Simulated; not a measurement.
**Coordination and ⁴⁹Ti quadrupole coupling in Ti4AlN3 at a changed volume**

Cell: a structure deposited in the COD, relaxed with PBE at fixed cell and then changed (volume scaled by 1.02, ions relaxed).

Space group P6_3/mmc (No. 194); a = 3.0108, c = 23.5509 Å, γ = 120.00°.

```csv
site,Wyckoff,site symmetry,x,y,z
Ti1,4e,3m.,0.0000,0.0000,0.1537
Ti5,4f,3m.,0.3333,0.6667,0.0537
Al,2c,-6m2,0.3333,0.6667,0.2500
N11,2a,-3m.,0.0000,0.0000,0.0000
N13,4f,3m.,0.6667,0.3333,0.1053
```

One atom of each set is listed.

Level of theory: DFT, PBE, plane waves and PAW, scalar-relativistic, 420 eV cutoff, Γ-centred 14×14×2 k-points, Fermi–Dirac smearing 0.05 eV.

Q(⁴⁹Ti) = 247.0 mb.

(1) Rank these Ti sites by |C_Q|, smallest first.
A. Ti5: 6 N at 2.12–2.15 Å
B. Ti1: 3 N at 2.08 Å

Answers

(1) A (2.64 MHz, η = 0.00), B (8.30 MHz, η = 0.00).

An axis of threefold or higher order runs through Ti5 and Ti1, so V_zz lies along it and η is zero.

The run finds no gap above 0.1 eV (a metal, or nearly one), so the gradients can move by 10 % or more with the k-mesh.

Cost: the run behind this (16 atoms in its input) took 28 s of wall time on 4 threads of Intel Xeon Platinum 8259CL (Skylake/Cascade Lake), with a peak memory of 1.1 GiB. The host was shared with other jobs. The program was a development build.
